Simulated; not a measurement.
Method: DFT PBE, scalar-relativistic, plane waves, PAW. All cells share a 420 eV cutoff and Γ-centred k meshes spaced at most about 0.3 Å⁻¹ (about 0.25 or finer for metals, 2π included). Spin is collinear.

Each guess is relaxed in cell and atoms at zero pressure, on a coarse mesh first where it starts far from rest and then on a converged one. The steps can't lower the symmetry of the start, but it can rise. Energies are static (0 K, no zero-point motion).

Two unrelaxed guesses for Al2CrN3:

A. (collinear spin from parallel moments)

```
CELL_PARAMETERS angstrom
-1.63199 1.63199 6.92395
1.63199 -1.63199 6.92395
1.63199 1.63199 -6.92395
ATOMIC_POSITIONS crystal
Al 0.66667 0.66667 0.00000
Al 0.33333 0.33333 0.00000
Cr 0.00000 0.00000 0.00000
N 0.16667 0.16667 0.00000
N 0.83333 0.83333 0.00000
N 0.50000 0.50000 0.00000
```

B. (collinear spin from parallel moments)

```
CELL_PARAMETERS angstrom
3.26398 0.00000 0.00000
-1.63199 2.82669 0.00000
0.00000 0.00000 7.99509
ATOMIC_POSITIONS crystal
Al 0.00000 0.00000 0.00000
Al 0.33333 0.66667 0.66667
Cr 0.66667 0.33333 0.33333
N 0.33333 0.66667 0.91667
N 0.66667 0.33333 0.58333
N 0.00000 0.00000 0.25000
```

Task: Which guess leads to the lower structure, and by how much?

Result: B ends lower, by 53 meV/atom. A: I4/mmm at 12.3 Å³/atom → I4/mmm at 8.7 Å³/atom; B: P3m1 at 12.3 Å³/atom → P3m1 at 10.8 Å³/atom. Counting N atoms around Al and Cr (those within 1.25 times the shortest such distance or 1.15 times the sum of covalent radii, 1.27 where that leaves under three), the end of A has Al 6, Cr 6 and the end of B has Al 4, Cr 4. End of A. Conventional cell: a = 2.907 Å, c = 12.334 Å. Al is surrounded by 6 N at 2.03–2.06 Å; Cr has 6 N at 2.06–2.08 Å; N on a site of symmetry 4mm is surrounded by 5 Al at 2.03–2.06 Å and 1 Cr at 2.08 Å; 1 more site not described. End of B. Conventional cell: a = 3.109 Å, c = 7.713 Å. Al on its first site has 4 N at 1.89–1.93 Å; Cr has 4 N at 1.92–1.97 Å; N on its first site is surrounded by 3 Al at 1.89 Å and 1 Cr at 1.97 Å; 3 more sites not described.

Ends held by symmetry can be saddle points. The magnetic state reached may not be the lowest. Some structure types and database cells were kept out of the candidates from the start, so a known form may be missing.
